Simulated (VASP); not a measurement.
# CsCl in VASP: one cell, several levels of theory

CsCl (rocksalt), under +1.1 % strain along z alone is computed at one geometry. Runs: PBE, r2SCAN. This is a trial cell built on a prototype, not taken from a measured structure, and it needn't be the compound's ground state.

Code: VASP 6.6.1. PAW datasets, plane waves. Computed, not measured; no magnetism was allowed, and the structure may never have been made.

**1. The cell**

The cell comes from an earlier relaxation with r2SCAN in another program, then strained, with the atoms relaxed again.

The symmetry is I4/mmm (No. 139, tetragonal); a = 4.953 Å, c = 7.083 Å in the conventional setting, 43.44 Å³ an atom. Around Cs lie 6 Cl at 3.50–3.54 Å; around Cl lie 6 Cs at 3.50–3.54 Å.

Coordinates:

```cif
data_structure
_symmetry_space_group_name_H-M 'I4/mmm'
_symmetry_Int_Tables_number 139
_cell_length_a 4.9530
_cell_length_b 4.9530
_cell_length_c 7.0830
_cell_angle_alpha 90.000
_cell_angle_beta 90.000
_cell_angle_gamma 90.000
_cell_volume 173.76
loop_
_atom_site_label
_atom_site_type_symbol
_atom_site_symmetry_multiplicity
_atom_site_Wyckoff_symbol
_atom_site_fract_x
_atom_site_fract_y
_atom_site_fract_z
_atom_site_occupancy
Cs1 Cs 2 a 0.00000 0.00000 0.00000 1
Cl1 Cl 2 b 0.50000 0.50000 0.00000 1
```

**2. Single point with PBE**

INCAR

```
ENCUT = 520.000000
SIGMA = 0.020000
EDIFF = 1.00e-07
GGA = PE
PREC = Accurate
IBRION = -1
ISIF = 2
ISMEAR = -1
NBANDS = 15
NELM = 120
NSW = 0
LASPH = .TRUE.
LCHARG = .FALSE.
LWAVE = .FALSE.
LREAL = .FALSE.
```

KPOINTS

```
KPOINTS created by Atomic Simulation Environment
0
Gamma
6 6 6
0 0 0
```

KPOINTS_OPT

```
special points
6
Reciprocal
0.0000000000 0.0000000000 0.0000000000 1
0.5000000000 0.0000000000 0.5000000000 1
0.6250000000 0.2500000000 0.6250000000 1
0.3750000000 0.3750000000 0.7500000000 1
0.5000000000 0.5000000000 0.5000000000 1
0.5000000000 0.2500000000 0.7500000000 1
```

POSCAR

```
Cs Cl
 1.0000000000000000
     0.0000000000000000    3.5022897780000002    3.5415154234999999
     3.5022897780000002    0.0000000000000000    3.5415154234999999
     3.5022897780000002    3.5022897780000002    0.0000000000000000
 Cs  Cl
   1   1
Cartesian
  0.0000000000000000  0.0000000000000000  0.0000000000000000
  3.5022897779999997  3.5022897779999997  3.5415154234999995
```

The run uses the recommended PBE PAW datasets (16 valence electrons a neutral cell).

On the command line:

```sh
$ mpirun -np 1 vasp_std
```

Standard output, without the iteration lines:

```text
POSCAR found type information on POSCAR CsCl
 POSCAR found :  2 types and       2 ions
 LDA part: xc-table for (Slater+PW92), standard interpolation
 POSCAR, INCAR and KPOINTS ok, starting setup
 FFT: planning ... GRIDC
 FFT: planning ... GRID_SOFT
 FFT: planning ... GRID
 WAVECAR not read
 entering main loop
 Start KPOINTS_OPT (optional k-point list driver)
k-point batch [1-6\6]
```

OSZICAR:

```text
N       E                     dE             d eps       ncg     rms          rms(c)
DAV:   1     0.951565822782E+02    0.95157E+02   -0.64711E+03   900   0.891E+02
DAV:   2     0.902247021278E+00   -0.94254E+02   -0.85604E+02  1325   0.158E+02
DAV:   3    -0.700388330039E+01   -0.79061E+01   -0.78782E+01  1173   0.505E+01
DAV:   4    -0.708308346692E+01   -0.79200E-01   -0.79190E-01  1075   0.625E+00
DAV:   5    -0.708414974377E+01   -0.10663E-02   -0.10662E-02  1208   0.731E-01    0.247E+00
DAV:   6    -0.664899848482E+01    0.43515E+00   -0.59643E-01  1075   0.386E+00    0.179E+00
DAV:   7    -0.661652954874E+01    0.32469E-01   -0.17427E-01  1152   0.200E+00    0.116E+00
DAV:   8    -0.663224832052E+01   -0.15719E-01   -0.19045E-02   942   0.884E-01    0.208E-01
DAV:   9    -0.663408431765E+01   -0.18360E-02   -0.41895E-03  1089   0.326E-01    0.132E-01
DAV:  10    -0.663499834148E+01   -0.91402E-03   -0.75918E-04   900   0.180E-01    0.282E-02
DAV:  11    -0.663503492363E+01   -0.36582E-04   -0.54456E-05  1117   0.463E-02    0.101E-02
DAV:  12    -0.663504471323E+01   -0.97896E-05   -0.16142E-05   928   0.268E-02    0.287E-03
DAV:  13    -0.663504486207E+01   -0.14884E-06   -0.20624E-07  1200   0.306E-03    0.191E-03
DAV:  14    -0.663504496460E+01   -0.10253E-06   -0.24217E-07   913   0.306E-03    0.255E-04
DAV:  15    -0.663504492661E+01    0.37988E-07   -0.79298E-09   758   0.657E-04
   1 F= -.66350449E+01 E0= -.66350449E+01  d E =-.246567E-12
       N       E                     dE             ncg
DAV:   1     0.520793824162E+03   -0.24047E+04      180
DAV:   2    -0.187795986236E+02   -0.53957E+03      275
DAV:   3    -0.653347197957E+02   -0.46555E+02      243
DAV:   4    -0.658575453377E+02   -0.52283E+00      201
DAV:   5    -0.658638207803E+02   -0.62754E-02      243
DAV:   6    -0.658639524202E+02   -0.13164E-03      222
DAV:   7    -0.658639556494E+02   -0.32292E-05      229
DAV:   8    -0.658639557309E+02   -0.81510E-07      192
```

The lines after F= are the extra pass for the points of KPOINTS_OPT, at fixed density; their E is not a total energy.

OUTCAR, selected sections:

```text
k-points           NKPTS =     30   k-points in BZ     NKDIM =     30   number of bands    NBANDS=     15

   NELECT =      16.0000    total number of electrons

   dimension x,y,z NGX =    40 NGY =   40 NGZ =   40
   dimension x,y,z NGXF=    80 NGYF=   80 NGZF=   80

  energy-cutoff  :      520.00
  volume of cell :       86.88
      direct lattice vectors                 reciprocal lattice vectors
     0.000000000  3.502289778  3.541515423    -0.142763744  0.142763744  0.141182500
     3.502289778  0.000000000  3.541515423     0.142763744 -0.142763744  0.141182500
     3.502289778  3.502289778  0.000000000     0.142763744  0.142763744 -0.141182500

 k-points in reciprocal lattice and weights: KPOINTS created by Atomic Simulation Env
   0.00000000  0.00000000  0.00000000       0.005
   0.16666667  0.00000000  0.00000000       0.037
   0.33333333  0.00000000  0.00000000       0.037
   0.50000000  0.00000000  0.00000000       0.019
   0.16666667  0.16666667  0.00000000       0.009
   0.33333333  0.16666667  0.00000000       0.037
   0.50000000  0.16666667  0.00000000       0.037
  -0.33333333  0.16666667  0.00000000       0.037
[... 22 more k-points ...]

 E-fermi :  -1.0599

 k-point     1 :       0.0000    0.0000    0.0000
  band No.  band energies     occupation
      1     -20.5802      2.00000
      2     -13.4846      2.00000
      3      -7.2999      2.00000
      4      -7.2999      2.00000
      5      -7.2970      2.00000
      6      -1.6366      2.00000
      7      -1.6172      2.00000
      8      -1.6172      2.00000
      9       3.2753      0.00000
     10       5.3745      0.00000
     11       5.4333      0.00000
     12       5.4333      0.00000
     13       6.2897      0.00000
     14       6.3490      0.00000
     15       9.1987      0.00000

 k-point     2 :       0.1667    0.0000    0.0000
  band No.  band energies     occupation
      1     -20.5723      2.00000
      2     -13.4984      2.00000
      3      -7.3267      2.00000
      4      -7.3024      2.00000
      5      -7.3017      2.00000
      6      -1.8037      2.00000
      7      -1.7166      2.00000
      8      -1.7092      2.00000
      9       3.8365      0.00000
     10       5.3049      0.00000
     11       5.6953      0.00000
     12       5.7289      0.00000
     13       6.6663      0.00000
     14       6.7328      0.00000
     15      10.0919      0.00000

 k-point     3 :       0.3333    0.0000    0.0000
  band No.  band energies     occupation
      1     -20.5564      2.00000
      2     -13.5262      2.00000
      3      -7.3822      2.00000
      4      -7.3108      2.00000
      5      -7.3051      2.00000
      6      -2.1055      2.00000
      7      -1.8822      2.00000
      8      -1.8802      2.00000
      9       4.9834      0.00000
     10       5.4889      0.00000
     11       6.4770      0.00000
     12       6.5028      0.00000
     13       7.6443      0.00000
     14       7.7221      0.00000
     15      10.2773      0.00000

 k-point     4 :       0.5000    0.0000    0.0000
  band No.  band energies     occupation
      1     -20.5484      2.00000
      2     -13.5401      2.00000
      3      -7.4098      2.00000
      4      -7.3149      2.00000
      5      -7.3067      2.00000
      6      -2.2367      2.00000
      7      -1.9641      2.00000
      8      -1.9574      2.00000
      9       5.3113      0.00000
     10       6.1560      0.00000
     11       7.0521      0.00000
     12       7.0820      0.00000
     13       8.8315      0.00000
     14       8.8914      0.00000
     15       9.2571      0.00000

 k-point     5 :       0.1667    0.1667    0.0000
  band No.  band energies     occupation
      1     -20.5702      2.00000
      2     -13.4971      2.00000
      3      -7.3381      2.00000
      4      -7.3381      2.00000
      5      -7.3070      2.00000
      6      -1.9374      2.00000
      7      -1.6254      2.00000
      8      -1.6254      2.00000
      9       3.9152      0.00000
     10       4.8614      0.00000
     11       6.0396      0.00000
     12       6.0396      0.00000
     13       6.5431      0.00000
     14       6.9886      0.00000
     15      10.3192      0.00000

[... the tables of k-points 6 to 30 left out ...]

  Total        0.1948044      0.1948044      0.0467132      0.0000000      0.0000000      0.0000000
  in kB        3.5924121      3.5924121      0.8614439      0.0000000      0.0000000      0.0000000
  external PRESSURE =       2.6820893 kB  Pullay stress =       0.0000000 kB

 POSITION                                       TOTAL-FORCE (eV/Angst)
 -----------------------------------------------------------------------------------
      0.00000      0.00000      0.00000        -0.000000      0.000000      0.000000
      3.50229      3.50229      3.54152         0.000000     -0.000000      0.000000
 -----------------------------------------------------------------------------------
    total drift:                                0.000000     -0.000000      0.000000

  FREE ENERGIE OF THE ION-ELECTRON SYSTEM (eV)
  ---------------------------------------------------
  free  energy   TOTEN  =        -6.6350449266 eV

  energy  without entropy=       -6.6350449266  energy(sigma->0) =       -6.63504493
```

Wall time 54 s (1 MPI rank of Intel Xeon Platinum 8488C, shared host); peak memory 0.26 GiB.

The levels at the points of KPOINTS_OPT are read from vasprun.xml.

Band energies at the special points (eV, zero at the top of v, the last band that the electrons fill by count):

```csv
point,v−1,v,c,c+1
Γ,-0.02,-0.02,4.87,6.97
X,-0.02,0.00,5.51,7.30
U,-0.17,-0.03,6.19,7.90
K,-0.17,-0.06,6.21,7.90
L,-0.36,-0.36,6.91,7.76
W,-0.06,-0.03,6.86,6.88
```

Gap with PBE: 4.87 eV, valence top at X, conduction bottom at Γ. Least direct gap: 4.89 eV. The pressure is 0.27 GPa; the forces vanish within 0.01 eV/Å.

**3. r2SCAN**

INCAR

```
ENCUT = 520.000000
SIGMA = 0.010000
EDIFF = 1.00e-07
ALGO = Normal
METAGGA = R2SCAN
PREC = Accurate
IBRION = -1
ISIF = 2
ISMEAR = 0
NBANDS = 15
NELM = 120
NSW = 0
LASPH = .TRUE.
LCHARG = .FALSE.
LWAVE = .FALSE.
LREAL = .FALSE.
```

KPOINTS is that of step 2.

KPOINTS_OPT is that of step 2.

POSCAR is that of step 2.

On the command line:

```sh
$ mpirun -np 1 vasp_std
```

Standard output, without the iteration lines:

```text
POSCAR found type information on POSCAR CsCl
 POSCAR found :  2 types and       2 ions
 -----------------------------------------------------------------------------
|                                                                             |
|                                                                             |
|     You enforced a specific xc type in the INCAR file but a different       |
|     I HOPE YOU KNOW WHAT YOU ARE DOING!                                     |
|                                                                             |
 -----------------------------------------------------------------------------

 LDA part: xc-table for (None), standard interpolation
 POSCAR, INCAR and KPOINTS ok, starting setup
 FFT: planning ... GRIDC
 FFT: planning ... GRID_SOFT
 FFT: planning ... GRID
 WAVECAR not read
 entering main loop
 Start KPOINTS_OPT (optional k-point list driver)
k-point batch [1-6\6]
```

OSZICAR:

```text
N       E                     dE             d eps       ncg     rms          rms(c)
DAV:   1     0.639841673497E+02    0.63984E+02   -0.66239E+03   900   0.913E+02
DAV:   2    -0.315238447185E+02   -0.95508E+02   -0.86598E+02  1310   0.162E+02
DAV:   3    -0.396040321031E+02   -0.80802E+01   -0.80470E+01  1173   0.518E+01
DAV:   4    -0.396842670342E+02   -0.80235E-01   -0.80224E-01  1068   0.630E+00
DAV:   5    -0.396852960877E+02   -0.10291E-02   -0.10290E-02  1215   0.724E-01    0.246E+00
DAV:   6    -0.355575985179E+02    0.41277E+01   -0.80023E-01  1054   0.655E+00    0.231E+00
DAV:   7    -0.354971487214E+02    0.60450E-01   -0.38997E-01  1173   0.322E+00    0.154E+00
DAV:   8    -0.355151661926E+02   -0.18017E-01   -0.53317E-02  1110   0.144E+00    0.384E-01
DAV:   9    -0.355159550307E+02   -0.78884E-03   -0.17368E-02  1047   0.830E-01    0.220E-01
DAV:  10    -0.355176667335E+02   -0.17117E-02   -0.48059E-03  1005   0.368E-01    0.115E-01
DAV:  11    -0.355175098117E+02    0.15692E-03   -0.10311E-03  1047   0.193E-01    0.193E-02
DAV:  12    -0.355175174745E+02   -0.76628E-05   -0.47972E-05  1068   0.490E-02    0.746E-03
DAV:  13    -0.355175172287E+02    0.24583E-06   -0.58371E-06  1040   0.162E-02    0.261E-03
DAV:  14    -0.355175169555E+02    0.27317E-06   -0.29250E-07  1136   0.442E-03    0.119E-03
DAV:  15    -0.355175169274E+02    0.28096E-07   -0.69040E-08   807   0.151E-03
   1 F= -.35517517E+02 E0= -.35517517E+02  d E =-.570441E-16
       N       E                     dE             ncg
DAV:   1     0.492501435273E+03   -0.24330E+04      180
DAV:   2    -0.701724899724E+02   -0.56267E+03      274
DAV:   3    -0.118030088325E+03   -0.47858E+02      236
DAV:   4    -0.118529814305E+03   -0.49973E+00      208
DAV:   5    -0.118535436829E+03   -0.56225E-02      236
DAV:   6    -0.118535545433E+03   -0.10860E-03      215
DAV:   7    -0.118535547878E+03   -0.24449E-05      236
DAV:   8    -0.118535547929E+03   -0.51439E-07      168
```

Parts of OUTCAR:

```text
k-points           NKPTS =     30   k-points in BZ     NKDIM =     30   number of bands    NBANDS=     15

   NELECT =      16.0000    total number of electrons

   dimension x,y,z NGX =    40 NGY =   40 NGZ =   40
   dimension x,y,z NGXF=    80 NGYF=   80 NGZF=   80

  energy-cutoff  :      520.00
  volume of cell :       86.88
      direct lattice vectors                 reciprocal lattice vectors
     0.000000000  3.502289778  3.541515423    -0.142763744  0.142763744  0.141182500
     3.502289778  0.000000000  3.541515423     0.142763744 -0.142763744  0.141182500
     3.502289778  3.502289778  0.000000000     0.142763744  0.142763744 -0.141182500

 k-points in reciprocal lattice and weights: KPOINTS created by Atomic Simulation Env
   0.00000000  0.00000000  0.00000000       0.005
   0.16666667  0.00000000  0.00000000       0.037
   0.33333333  0.00000000  0.00000000       0.037
   0.50000000  0.00000000  0.00000000       0.019
   0.16666667  0.16666667  0.00000000       0.009
   0.33333333  0.16666667  0.00000000       0.037
   0.50000000  0.16666667  0.00000000       0.037
  -0.33333333  0.16666667  0.00000000       0.037
[... 22 more k-points ...]

 E-fermi :  -1.9270

 k-point     1 :       0.0000    0.0000    0.0000
  band No.  band energies     occupation
      1     -21.4408      2.00000
      2     -14.4138      2.00000
      3      -7.7870      2.00000
      4      -7.7870      2.00000
      5      -7.7851      2.00000
      6      -2.0216      2.00000
      7      -2.0007      2.00000
      8      -2.0007      2.00000
      9       3.4515      0.00000
     10       5.5432      0.00000
     11       5.6036      0.00000
     12       5.6036      0.00000
     13       6.6320      0.00000
     14       6.6972      0.00000
     15       9.0576      0.00000

 k-point     2 :       0.1667    0.0000    0.0000
  band No.  band energies     occupation
      1     -21.4322      2.00000
      2     -14.4286      2.00000
      3      -7.8130      2.00000
      4      -7.7896      2.00000
      5      -7.7882      2.00000
      6      -2.1799      2.00000
      7      -2.0988      2.00000
      8      -2.0904      2.00000
      9       4.0088      0.00000
     10       5.4209      0.00000
     11       5.8759      0.00000
     12       5.9105      0.00000
     13       7.0181      0.00000
     14       7.0903      0.00000
     15      10.0318      0.00000

 k-point     3 :       0.3333    0.0000    0.0000
  band No.  band energies     occupation
      1     -21.4149      2.00000
      2     -14.4583      2.00000
      3      -7.8663      2.00000
      4      -7.7971      2.00000
      5      -7.7905      2.00000
      6      -2.4739      2.00000
      7      -2.2602      2.00000
      8      -2.2592      2.00000
      9       5.1131      0.00000
     10       5.5745      0.00000
     11       6.6937      0.00000
     12       6.7197      0.00000
     13       8.0166      0.00000
     14       8.1004      0.00000
     15      10.6170      0.00000

 k-point     4 :       0.5000    0.0000    0.0000
  band No.  band energies     occupation
      1     -21.4062      2.00000
      2     -14.4731      2.00000
      3      -7.8929      2.00000
      4      -7.8007      2.00000
      5      -7.7915      2.00000
      6      -2.6034      2.00000
      7      -2.3409      2.00000
      8      -2.3352      2.00000
      9       5.3951      0.00000
     10       6.2055      0.00000
     11       7.3093      0.00000
     12       7.3384      0.00000
     13       9.2508      0.00000
     14       9.3161      0.00000
     15       9.5520      0.00000

 k-point     5 :       0.1667    0.1667    0.0000
  band No.  band energies     occupation
      1     -21.4299      2.00000
      2     -14.4275      2.00000
      3      -7.8255      2.00000
      4      -7.8255      2.00000
      5      -7.7930      2.00000
      6      -2.3138      2.00000
      7      -2.0079      2.00000
      8      -2.0079      2.00000
      9       4.0997      0.00000
     10       4.9600      0.00000
     11       6.2336      0.00000
     12       6.2336      0.00000
     13       6.9021      0.00000
     14       7.3335      0.00000
     15      10.2608      0.00000

[... the tables of k-points 6 to 30 left out ...]

  Total       -0.0156693     -0.0156693     -0.1810649      0.0000000      0.0000000      0.0000000
  in kB       -0.2889591     -0.2889591     -3.3390405      0.0000000      0.0000000      0.0000000
  external PRESSURE =      -1.3056529 kB  Pullay stress =       0.0000000 kB

 POSITION                                       TOTAL-FORCE (eV/Angst)
 -----------------------------------------------------------------------------------
      0.00000      0.00000      0.00000        -0.000000      0.000000     -0.000000
      3.50229      3.50229      3.54152         0.000000     -0.000000      0.000000
 -----------------------------------------------------------------------------------
    total drift:                                0.000000     -0.000000      0.000000

  FREE ENERGIE OF THE ION-ELECTRON SYSTEM (eV)
  ---------------------------------------------------
  free  energy   TOTEN  =       -35.5175169274 eV

  energy  without entropy=      -35.5175169274  energy(sigma->0) =      -35.51751693
```

Wall time 2.8 min (1 MPI rank of Intel Xeon Platinum 8488C, shared host); peak memory 0.28 GiB.

The levels at the points of KPOINTS_OPT are read from vasprun.xml.

Near the gap, in eV above the top of the last filled band v; c is the band after it:

```csv
point,v−1,v,c,c+1
Γ,-0.02,-0.02,5.43,7.52
X,-0.02,0.00,5.91,8.05
U,-0.17,-0.03,6.61,8.35
K,-0.17,-0.06,6.63,8.34
L,-0.36,-0.36,7.37,8.19
W,-0.06,-0.03,7.30,7.32
```

The r2SCAN gap is 5.43 eV and indirect (X to Γ), with 5.45 eV as the least direct one. Pressure: -0.13 GPa; the forces vanish within 0.01 eV/Å.

**4. What came out**

```
 level  gap (eV)  pressure (GPa)
   PBE      4.87            0.27
r2SCAN      5.43           -0.13
```

**Reading.** The gap spans 4.87 eV (PBE) to 5.43 eV (r2SCAN). Spin-orbit coupling is left out, though the cell holds Cs (Z = 55).
